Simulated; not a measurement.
Input and output of a single-point calculation on InGaN₂, ordered on the wurtzite lattice (Cm) with 8 atoms a cell (a PAW code, HSE06). The cell was relaxed beforehand with r2SCAN.

Input file:
```yaml
crystal:
  lattice:
    - [6.2125962556, -1.6759032569, -0.041247105]
    - [6.2125962556, 1.6759032569, -0.041247105]
    - [-2.7615991114, 0.0, 5.1582686616]
  atoms:
    - { symbol: Ga, position: [0.9964128764, 0.9964128764, 0.332411058] }
    - { symbol: Ga, position: [0.2549249356, 0.2549249356, 0.91705757] }
    - { symbol: "N", position: [0.8129205015, 0.8129205015, 0.132077535] }
    - { symbol: "N", position: [0.0732188435, 0.0732188435, 0.7162398772] }
    - { symbol: In, position: [0.505604766, 0.505604766, 0.8357499248] }
    - { symbol: In, position: [0.7458065886, 0.7458065886, 0.4149685713] }
    - { symbol: "N", position: [0.3115899112, 0.3115899112, 0.6633559607] }
    - { symbol: "N", position: [0.5495215773, 0.5495215773, 0.238139503] }
kpoints:
  mp_grid: { grid: [4, 4, 4] }
  band_path:
    path:
      - [0.0, 0.0, 0.0]
      - [0.2735741668, -0.2735741668, 0.0]
      - [0.7264258332, 0.2735741668, 0.0]
      - [0.5, 0.5, 0.0]
      - [0.0, 0.0, 0.5]
      - [0.2496524128, -0.2496524128, 0.5]
      - [-0.2496524128, -0.7503475872, 0.5]
      - [-0.5, -0.5, 0.5]
      - [0.0, -0.5, 0.5]
    npoints: 1
hamiltonian:
  xc: hse06
scf:
  occupations: { method: fixed }
  n_extra_bands: 6
output:
  forces: true
  stress: true
  eigenvalues: true
```

Run as `dft run input.yaml --threads 4 --pin off --max-ram 6451MiB --backend cpu --events-out ev --progress --plain --runs-dir out`. It took 72 s on 4 threads of AMD EPYC 9B45 (Zen 5) (shared host); peak host memory 2.7 GiB.

Abridged output:
```
scf.n_extra_bands = 6 over 36 filled bands (N_el = 72.0): the run solves 42 bands
Functional definition: HSE06
Crystal: 8 atoms, lattice volume = 107.031 Å³
Basis set: ecut = 420 eV, 2121 PW (Γ)
Symmetry: 2 space group operations
Space group: Cm (ITA 8)
k-points: 24 of 64 (time reversal used)
[warm-up without exact exchange]
SCF iter   1: HF=-20298.566444 eV  Δρ=2.27e-3  dr2=6.51e-3
SCF iter   2: HF=-20298.569291 eV  Δρ=1.86e-3  dr2=4.64e-3
SCF iter   3: HF=-20298.568455 eV  Δρ=6.40e-4  dr2=2.85e-4
SCF iter   4: HF=-20298.568534 eV  Δρ=2.76e-4  dr2=3.15e-5
SCF iter   5: HF=-20298.568581 eV  Δρ=7.00e-5  dr2=2.95e-6
SCF 1 stopped early in 5 iterations: F = -20298.568583 eV  dr2 = 2.95e-6
[exact exchange on]
Exchange kernel: α = 0.2500, screened, ω = 0.2079 Å⁻¹, Wigner–Seitz truncation, v(0) = 1033.6468 eV·Å³, q-mesh 4×4×4
SCF iter   1: HF=-20307.164849 eV  Δρ=1.34e-2  dr2=8.83e-2
SCF iter   2: HF=-20307.128654 eV  Δρ=3.93e-3  dr2=1.22e-2
SCF iter   3: HF=-20307.161227 eV  Δρ=3.44e-3  dr2=6.14e-3
SCF iter   4: HF=-20307.159957 eV  Δρ=1.15e-3  dr2=6.22e-4
SCF iter   5: HF=-20307.160541 eV  Δρ=5.74e-4  dr2=3.21e-4
SCF iter   6: HF=-20307.160465 eV  Δρ=1.71e-4  dr2=5.46e-5
SCF iter   7: HF=-20307.160453 eV  Δρ=3.67e-5  dr2=5.22e-6
SCF 2 stopped early in 7 iterations: F = -20307.160452 eV  dr2 = 5.22e-6
hybrid outer 1: dexx = +3.754e-2 eV, tail = 9.32e-5 eV
SCF iter   1: HF=-20307.159342 eV  Δρ=4.91e-5  dr2=2.24e-6
SCF iter   2: HF=-20307.159345 eV  Δρ=1.70e-5  dr2=3.12e-7
SCF iter   3: HF=-20307.159345 eV  Δρ=5.92e-6  dr2=2.49e-8
SCF iter   4: HF=-20307.159346 eV  Δρ=5.48e-6  dr2=3.90e-8
SCF iter   5: HF=-20307.159346 eV  Δρ=3.26e-6  dr2=1.55e-8
SCF iter   6: HF=-20307.159346 eV  Δρ=3.17e-7  dr2=2.60e-10
SCF 3 converged in 6 iterations: F = -20307.159346 eV  dr2 = 2.60e-10
hybrid outer 2: dexx = +1.413e-6 eV, tail = 3.19e-8 eV, Δε = 2.65e-3 eV, ΔF = 4.45e-3 eV/Å
NSCF: frozen V_eff on 9 k-points
Free energy (F): -20307.159345 eV
Fermi energy:    8.979217 eV
--- Forces (eV/Å), atoms counted from 1 ---
  atom   1  Ga      0.01014      0.00000    -0.00276
  atom   2  Ga      0.01595      0.00000      0.00769
  atom   3  N     -0.08506      0.00000      0.06359
  atom   4  N     -0.14378      0.00000      0.07239
  atom   5  In    -0.00741      0.00000    -0.00621
  atom   6  In    -0.00758      0.00000      0.04477
  atom   7  N       0.08748      0.00000    -0.11585
  atom   8  N       0.13035      0.00000    -0.06356
--- Stress (GPa, compression-positive) ---
       -1.160058       0.000000       0.018922
        0.000000      -0.512903       0.000000
        0.018922       0.000000      -0.910551
  P = ⅓ Tr σ = -0.8612 GPa (-8.612 kbar)
```

Levels at the listed points, from bands.tsv (eV from the Fermi energy, bands near the gap, counted from 0):
```tsv
# k_distance	band_31	band_32	band_33	band_34	band_35	band_36	band_37	band_38	band_39
# fermi_ev = 8.979217
# [0, 0, 0] at k_distance = 0.000000
# [0.2735741668, -0.2735741668, 0] at k_distance = 1.025666
# [0.7264258332, 0.2735741668, 0] at k_distance = 1.627833
# [0.5, 0.5, 0] at k_distance = 2.476733
# [0, 0, 0.5] at k_distance = 3.083950
# [0.2496524128, -0.2496524128, 0.5] at k_distance = 4.019930
# [-0.2496524128, -0.7503475872, 0.5] at k_distance = 4.595573
# [-0.5, -0.5, 0.5] at k_distance = 5.534160
# [0, -0.5, 0.5] at k_distance = 6.514639
# levels_relative_to = fermi_ev
0.000	-1.061	-0.861	-0.224	-0.001	0.000	1.566	4.408	4.827	5.305
1.026	-2.894	-2.412	-2.234	-1.692	-1.445	5.822	6.080	6.407	6.886
1.628	-2.894	-2.412	-2.234	-1.692	-1.445	5.822	6.080	6.407	6.886
2.477	-1.302	-0.612	-0.550	-0.515	-0.337	4.020	4.200	5.882	6.006
3.084	-1.565	-0.985	-0.927	-0.811	-0.507	4.132	4.512	6.105	6.946
4.020	-2.407	-1.817	-1.583	-1.334	-1.071	4.585	4.899	5.287	6.137
4.596	-2.407	-1.817	-1.583	-1.334	-1.071	4.585	4.899	5.287	6.137
5.534	-1.699	-1.307	-0.872	-0.560	-0.473	4.389	4.625	6.279	6.511
6.515	-1.938	-1.914	-1.822	-1.605	-0.992	4.716	4.878	5.661	5.976
```
In order the rows are Γ, C, C₂, Y₂, M₂, D, D₂, A, L₂.

HSE06 gives a direct gap of 1.57 eV at Γ. Edges are sought over the mesh and the listed points. The mean pressure at these positions is -0.9 GPa, compression counted positive. (The program warns that its thresholds are loose for a hybrid's stress.) The largest force is 0.16 eV/Å.

No spin polarisation and no zero-point or thermal motion; the cell was built from a prototype and may be hypothetical.

Spin-orbit coupling is left out, which matters wherever the heavy atoms make up the band edges.

The meshes of the hybrids are coarse, so their gaps aren't converged to the digits shown.
